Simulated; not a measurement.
**Cu started on a Zr site in cubic perovskite BaZrO3, 40 atoms, charge −1**

The calculation used DFT, PBEsol, PAW, plane waves.

Command:

```sh
dft run in.yaml --threads 8 --pin off --max-ram 15200MiB --runs-dir r --events-out ev --progress --plain
```

The input less its lattice and atoms (starting moments on atoms near the defect: 2 μB in all):

```yaml
crystal:
  symmetry: { detect: false }
kpoints:
  mp_grid: { grid: [1, 1, 1], shift: [0.25, 0.25, 0.25] }
hamiltonian:
  xc: pbesol
total_charge: -1
magnetization:
  spin_polarized: true
scf:
  occupations: { method: fermi_dirac, width: 0.01 }
relax:
  f_tol: 0.03
  max_steps: 80
  escape_saddle: false
  adjacent_minimum: "off"
output:
  forces: true
  eigenvalues: true
  populations: true
  charged_corrections: { epsilon: 40 }
```

Start:

```xyz
40
Lattice="8.3620 0.0000 0.0000 0.0000 8.3620 0.0000 0.0000 0.0000 8.3620" Properties=species:S:1:pos:R:3 pbc="T T T"
Ba    8.3415    0.0035    0.0319
Ba    0.0224    0.0171    4.1397
Ba    8.3477    4.1911    8.3498
Ba    0.0072    4.1405    4.1819
Ba    4.1831    0.0076    8.3549
Ba    4.1752    8.3535    4.1677
Ba    4.1918    4.2018    0.0226
Ba    4.1889    4.1609    4.1652
Cu    2.0949    2.0881    2.0862
Zr    2.0897    2.1047    6.2740
Zr    2.1026    6.2826    2.0736
Zr    2.0918    6.2571    6.2839
Zr    6.2515    2.1029    2.0866
Zr    6.2572    2.0882    6.2850
Zr    6.2775    6.2749    2.1090
Zr    6.2859    6.2545    6.2606
O     2.0865    2.0866    8.3497
O     2.0950    2.1073    4.2201
O     2.0934    6.3208    0.0460
O     2.0843    6.2552    4.1660
O     6.2657    2.0948    8.3463
O     6.2553    2.0771    4.1788
O     6.2799    6.2798    8.3208
O     6.2995    6.2810    4.1677
O     0.0234    2.0884    2.0820
O     8.3486    2.1036    6.2860
O     0.0029    6.2666    2.1062
O     8.3591    6.2560    6.2797
O     4.1746    2.1328    2.0969
O     4.1615    2.0920    6.2788
O     4.2251    6.2932    2.1158
O     4.1955    6.2774    6.2830
O     2.0524    8.3507    2.0794
O     2.0756    0.0008    6.3169
O     2.0758    4.1754    2.0866
O     2.0804    4.2036    6.2958
O     6.2055    0.0187    2.0733
O     6.2463    8.3564    6.2541
O     6.2929    4.1831    2.0692
O     6.2596    4.1395    6.2815
```

Steps:

```
 step  energy less the first (eV)  largest force component (eV/Å)
start                       0.000                           1.120
    1                      -0.091                           0.803
    2                      -0.397                           0.050
    3                      -0.397                           0.050
    4                      -0.397                           0.018
```

A structure on the way, about -0.40 eV from the start:

```xyz
40
Lattice="8.3620 0.0000 0.0000 0.0000 8.3620 0.0000 0.0000 0.0000 8.3620" Properties=species:S:1:pos:R:3 pbc="T T T"
Ba    0.0545    0.0591    0.0571
Ba    0.0518    0.0581    4.1306
Ba    0.0542    4.1276    0.0575
Ba    0.0503    4.1283    4.1240
Ba    4.1232    0.0568    0.0577
Ba    4.1235    0.0560    4.1284
Ba    4.1245    4.1290    0.0516
Ba    4.1236    4.1291    4.1272
Cu    2.0883    2.0931    2.0923
Zr    2.0887    2.0932    6.2722
Zr    2.0881    6.2740    2.0920
Zr    2.0881    6.2738    6.2729
Zr    6.2686    2.0925    2.0916
Zr    6.2695    2.0932    6.2730
Zr    6.2695    6.2737    2.0918
Zr    6.2698    6.2740    6.2733
O     2.0840    2.0887    0.0043
O     2.0912    2.0976    4.1792
O     2.0917    6.2780    0.0033
O     2.0844    6.2711    4.1812
O     6.2672    2.0892    0.0026
O     6.2720    2.0945    4.1805
O     6.2620    6.2734    0.0072
O     6.2757    6.2706    4.1760
O     8.3617    2.0884    2.0881
O     8.3616    2.1000    6.2707
O     8.3611    6.2790    2.0870
O     0.0038    6.2647    6.2763
O     4.1763    2.0974    2.0955
O     4.1767    2.0859    6.2743
O     4.1769    6.2692    2.0983
O     4.1721    6.2819    6.2699
O     2.0926    0.0055    2.0920
O     2.0815    0.0042    6.2675
O     2.0842    4.1817    2.0903
O     2.0969    4.1820    6.2799
O     6.2638    0.0035    2.0917
O     6.2765    0.0081    6.2672
O     6.2758    4.1813    2.0910
O     6.2598    4.1763    6.2756
```

End:

```
Ba Cu Zr O
1.0
     8.36196    0.00000    0.00000
     0.00000    8.36196    0.00000
     0.00000    0.00000    8.36196
Ba Cu Zr O
8 1 7 24
Direct
  0.00651 0.00704 0.00696
  0.00607 0.00682 0.49398
  0.00626 0.49391 0.00655
  0.00595 0.49387 0.49347
  0.49327 0.00670 0.00676
  0.49333 0.00655 0.49394
  0.49333 0.49387 0.00626
  0.49314 0.49377 0.49347
  0.24973 0.25027 0.25020
  0.24974 0.25031 0.75010
  0.24974 0.75024 0.25017
  0.24971 0.75028 0.75016
  0.74967 0.25027 0.25012
  0.74972 0.25029 0.75015
  0.74977 0.75029 0.25014
  0.74977 0.75029 0.75019
  0.24921 0.24952 0.00067
  0.25012 0.25105 0.49964
  0.25027 0.75052 0.00032
  0.24920 0.75019 0.50002
  0.74961 0.24984 0.00027
  0.74996 0.25059 0.49997
  0.74889 0.75032 0.00088
  0.75046 0.74992 0.49941
  0.00014 0.24937 0.24972
  0.99988 0.25119 0.74995
  0.99989 0.75060 0.24950
  0.00044 0.74902 0.75077
  0.49929 0.25117 0.25059
  0.49951 0.24940 0.75032
  0.49956 0.75001 0.25093
  0.49896 0.75146 0.74959
  0.24991 0.00073 0.24996
  0.24845 0.00047 0.74944
  0.24955 0.49984 0.25026
  0.25115 0.50012 0.75098
  0.74880 0.00042 0.25016
  0.75090 0.00096 0.74966
  0.75079 0.50010 0.25010
  0.74839 0.49947 0.75044
```

The run converged.

Time: 64 s of wall time on a shared host.

How much energy did the relaxation gain, and which atom moved most?

0.40 eV in 4 steps, from a start with small random displacements (the gain also holds any tilting of the ideal host); atom 3 (Ba) moved 0.11 Å, the median atom 0.03 Å (drift of the whole cell removed).

The moment started at 2 μB and ended at 2.0 μB; no other spin state is shown. The one k point has no symmetry partners, which can distort the end along one axis.
